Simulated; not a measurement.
## MgZn₂O₃ (I4/mmm) at 2 levels of theory

One geometry, relaxed with PBE; plane waves with PAW potentials, scalar-relativistic. No spin polarisation. Gaps are the least over mesh and band path; pressure is positive in compression.

```cif
data_structure
_symmetry_space_group_name_H-M 'I4/mmm'
_symmetry_Int_Tables_number 139
_cell_length_a 3.0483
_cell_length_b 3.0483
_cell_length_c 12.8996
_cell_angle_alpha 90.000
_cell_angle_beta 90.000
_cell_angle_gamma 90.000
_cell_volume 119.87
loop_
_atom_site_label
_atom_site_type_symbol
_atom_site_symmetry_multiplicity
_atom_site_Wyckoff_symbol
_atom_site_fract_x
_atom_site_fract_y
_atom_site_fract_z
_atom_site_occupancy
Mg1 Mg 2 a 0.00000 0.00000 0.00000 1
Zn1 Zn 4 e 0.50000 0.50000 0.16735 1
O1 O 4 e 0.50000 0.50000 0.33461 1
O2 O 2 b 0.50000 0.50000 0.00000 1
```

| level | cutoff (eV) | k mesh | gap (eV) | pressure (GPa) |
| --- | --- | --- | --- | --- |
| PBE | 420 | 12×12×12 | 1.42 | 0.0 |

Question: What comes out on the same cell with LDA?

Answer:
```csv
level,cutoff (eV),k mesh,gap (eV),pressure (GPa)
LDA,420,12×12×12,1.38,-12.8
```

Another cell of MgZn2O3 relaxed alike, in P3m1, lies 67 meV/atom lower, so this cell isn't the stable form at this level.

It was reached by relaxing an invented guess, and it needn't be the stable form of this composition.

Wall-clock times with 6 atoms in the input, where recorded: PBE cell relaxation (2 runs), 68 s to 2.3 min each; PBE single point, 2.7 min; LDA single point, 2.9 min. They ran on one thread of AMD EPYC (Zen 3). Each time covers all that its run computed. The hosts were shared, and the program was a development build.
